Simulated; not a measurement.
Polymorphs of LaTlCl4

Level of theory: DFT PBE, scalar-relativistic, plane waves, PAW. Settings: cutoff 420 eV, Γ-centred meshes spaced at most about 0.3 Å⁻¹ (2π included), Gaussian smearing. No spin polarisation.

Energies over the elements count from the elements' standard structures at the same level (Cl₂ as a molecule), with no fitted energy shifts.

Temperature and zero-point effects are left out. Only the structures computed here compete, so a lower one can exist. Weakly bound directions are ill-defined at this level, which has no dispersion term (P2/m), and this can change margins and order among such cells. Spin–orbit coupling, which can matter for Tl, is left out. Kohn–Sham gaps at this level usually fall short of measured ones. The missing spin–orbit coupling can work the other way here.

Invented guesses were relaxed alike, and ends that match in structure were merged. ΔE counts from the first row. Coordination counts Cl atoms around La and Tl (those within 1.25 times the shortest such distance or 1.15 times the sum of covalent radii; a plus sign parts nearer from farther groups; the shortest distance is added where it is long for a bond).

| # | reached from | type and space group | atoms | Å³/atom | coordination | ΔE (meV/atom) | gap on mesh (eV) |
| --- | --- | --- | --- | --- | --- | --- | --- |
| 1 | random cell | R-3m (No. 166) | 6 | 31.8 | La 8, Tl 6+2 from 3.3 Å | 0 | 3.45 |
| 2 | TlBiF4 type (P4/mmm) | P4/mmm (No. 123) | 6 | 30.8 | La 8, Tl 8 from 3.3 Å | 5 | 3.18 |
| 3 | CaPbI4 type (Cmmm) | Cmmm (No. 65) | 6 | 38.5 | La 6, Tl 6 from 3.2 Å | 21 | 3.59 |
| 4 | HfTiSe4 type (P2/m) | P2/m (No. 10) | 6 | 40.4 | La 6, Tl 6 from 3.2 Å | 31 | 3.65 |
| 5 | TaMoS4 type (Pm), changed on relaxing | Amm2 (No. 38) | 6 | 42.7 | La 6, Tl 6 from 3.2 Å | 87 | 3.64 |

The lowest: Space group R-3m (No. 166), trigonal, a = 5.072 Å, c = 25.726 Å. La has 2 Cl at 2.78 Å and 6 Cl at 3.01 Å; Tl is surrounded by 6 Cl at 3.30 Å and 2 Cl at 3.59 Å; Cl on its first site is surrounded by 1 La at 2.78 Å, 3 Tl at 3.30 Å and 3 Cl at 3.59 Å; Cl on its second site has 3 La at 3.01 Å, 3 Cl at 3.24 Å, 3 Cl at 3.59 Å and 1 Tl at 3.59 Å. Its energy over the elements is −1.982 eV/atom. A negative formation energy is needed for stability but isn't enough: competing phases decide. An observed structure of this formula, if there is one, may be missing.

```cif
data_structure
_symmetry_space_group_name_H-M 'P 1'
_symmetry_Int_Tables_number 1
_cell_length_a 9.0618
_cell_length_b 9.0618
_cell_length_c 9.0618
_cell_angle_alpha 32.506
_cell_angle_beta 32.506
_cell_angle_gamma 32.506
_cell_volume 191.08
loop_
_atom_site_label
_atom_site_type_symbol
_atom_site_fract_x
_atom_site_fract_y
_atom_site_fract_z
_atom_site_occupancy
La1 La 0.00000 0.00000 0.00000 1
Tl1 Tl 0.50000 0.50000 0.50000 1
Cl1 Cl 0.89211 0.89211 0.89211 1
Cl2 Cl 0.10790 0.10790 0.10790 1
Cl3 Cl 0.63973 0.63973 0.63973 1
Cl4 Cl 0.36027 0.36027 0.36027 1
```

The second: Space group P4/mmm (No. 123), tetragonal, a = 4.901 Å, c = 7.705 Å. Around La lie 8 Cl at 2.95 Å; around Tl lie 8 Cl at 3.29 Å; Cl is surrounded by 2 La at 2.95 Å, 2 Tl at 3.29 Å and 5 Cl at 3.30–3.47 Å. Counting Cl atoms around La and Tl, the first has La 8, Tl 6+2 from 3.3 Å and the second has La 8, Tl 8 from 3.3 Å. Cells relaxed within their symmetry can be saddle points. Some candidate types were left out of the draw beforehand, so a known form may be missing.
